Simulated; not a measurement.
## Equation of state of calcium, hcp

The calculation used DFT, BLYP, plane waves (420 eV) with PAW, scalar-relativistic. (PAW data from PBE, frozen cores regenerated.)

The cell is scaled uniformly from the relaxed one, with fractional coordinates and shape fixed. Energies are extrapolated to zero smearing, pressures are those at the given smearing. Magnetic state: spin not included.

```tsv
V (Å³/atom)	E − E₀ (meV/atom)	P (GPa)
37.724	36.6	2.54
39.439	15.1	1.54
41.154	3.5	0.70
42.869	0.0	0.00
44.583	3.4	-0.58
46.298	12.5	-1.07
48.013	26.3	-1.47
```

Question: Fit a third-order Birch-Murnaghan equation.

Answer: V₀ = 42.83 Å³/atom, B₀ = 16.0 GPa, B₀′ = 3.5.

Run times: 7 timed runs behind this (BLYP equation of state) needed 1.5 to 2.3 s of wall time each (median 1.7 s), on 2 threads of Intel Xeon Platinum 8488C (Sapphire Rapids). Shared hosts; development build.
